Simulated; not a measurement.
Two states of FeF2

```xyz
6
Lattice="4.8352 0.0000 0.0000 0.0000 4.8352 0.0000 0.0000 0.0000 3.1784" Properties=species:S:1:pos:R:3 pbc="T T T"
Fe    0.0000    0.0000    0.0000
Fe    2.4176    2.4176    1.5892
F     1.4699    1.4699    0.0000
F     3.3653    3.3653    0.0000
F     3.8875    0.9477    1.5892
F     0.9477    3.8875    1.5892
```

Method: PBE, with U_eff = 2.89 eV on Fe d (all-electron-ortho-atomic projectors); PAW, plane waves to 420 eV, 5×5×7 Γ-centred mesh, fermi-dirac occupations (width 0.1 eV), atoms fixed.

State A: Fe1 up, Fe2 down (collinear spin). State B: Fe1 up, Fe2 up (collinear spin).

**Question.** Which state is lower, and how do they differ?

**Answer.** State A is lower by 9.5 meV an atom at zero smearing.

| state | free energy (meV/atom) | largest moment in a small sphere (μB) | net moment (μB/cell) | gap on mesh (eV) | pressure (GPa) | largest force (eV/Å) |
| --- | --- | --- | --- | --- | --- | --- |
| A | 0.0 | 3.45 | 0.00 | 2.58 | 4.2 | 0.44 |
| B | 9.5 | 3.47 | 8.00 | 2.26 | 4.8 | 0.42 |

Origin: a known structure type with other elements, at an estimated volume, so it need not be a known compound. Caveats: gaps of Fe, Co and Ni magnets come out low on these datasets; an odd or shifted mesh can miss the band edges, so this level's true gap may be smaller.

Cost: of two timed runs behind this (inputs of 6 atoms), the shorter took 45 s of wall time and the longer 58 s, on one thread (processor not recorded). The program was a development build.
